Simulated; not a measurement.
The calculation used DFT PBE, scalar-relativistic, plane waves, PAW. Settings: cutoff 420 eV, Γ-centred meshes spaced at most about 0.3 Å⁻¹, and about 0.25 Å⁻¹ or finer for metals (2π included), Gaussian smearing. No spin polarisation.

Temperature and zero-point effects are left out.

Question: Order these relaxed structures of Zn₂S by energy, lowest first, with the energy over the lowest of them.
A. Space group P3m1 (No. 156), trigonal, a = 3.926 Å, c = 8.981 Å. Around Zn on its first site lie 4 S at 2.37–2.39 Å and 12 Zn at 3.83–3.98 Å; around Zn on its second site lie 1 S at 2.31 Å, 3 Zn at 2.47 Å and 1 Zn at 2.62 Å; Zn on its third site is surrounded by 3 S at 2.44 Å, 1 Zn at 2.62 Å and 3 Zn at 2.80 Å; S on its first site is surrounded by 4 Zn at 2.37–2.44 Å; 2 more sites not described.
B. Space group C2 (No. 5), monoclinic, a = 5.320 Å, b = 5.261 Å, c = 12.846 Å, β = 96.8°. Zn on its first site has 4 S at 2.34–2.35 Å and 12 Zn at 3.74–3.99 Å; Zn on its second site is surrounded by 6 Zn at 2.57–2.69 Å and 1 Zn at 2.85 Å; around Zn on its third site lie 2 S at 2.37–2.38 Å and 3 Zn at 2.67–2.69 Å; around S on a site of symmetry 2 lie 4 Zn at 2.34 Å; 1 more site not described.
C. Space group P3_121 (No. 152), trigonal, a = 6.647 Å, c = 6.327 Å. Around Zn lie 2 S at 2.38–2.40 Å and 1 Zn at 2.38 Å; S is surrounded by 4 Zn at 2.38–2.40 Å.

Answer: B (0 meV/atom), A (80 meV/atom), C (178 meV/atom). Counting S atoms around Zn (those within 1.25 times the shortest such distance or 1.15 times the sum of covalent radii, 1.27 where that leaves under three; a plus sign parts nearer from farther groups; the shortest distance is added where it exceeds 1.18 times the sum of covalent radii; a slash parts the counts of unlike sites): B has Zn 2/4/5 from 3.9 Å; A has Zn 1/3/4/3+3 from 3.4 Å; C has Zn 2. Origin: A and B, each invented, then shaken at random and relaxed again; C, invented.

Cells relaxed within their symmetry can be saddle points. Some candidate types were left out of the draw beforehand, so a known form may be missing.
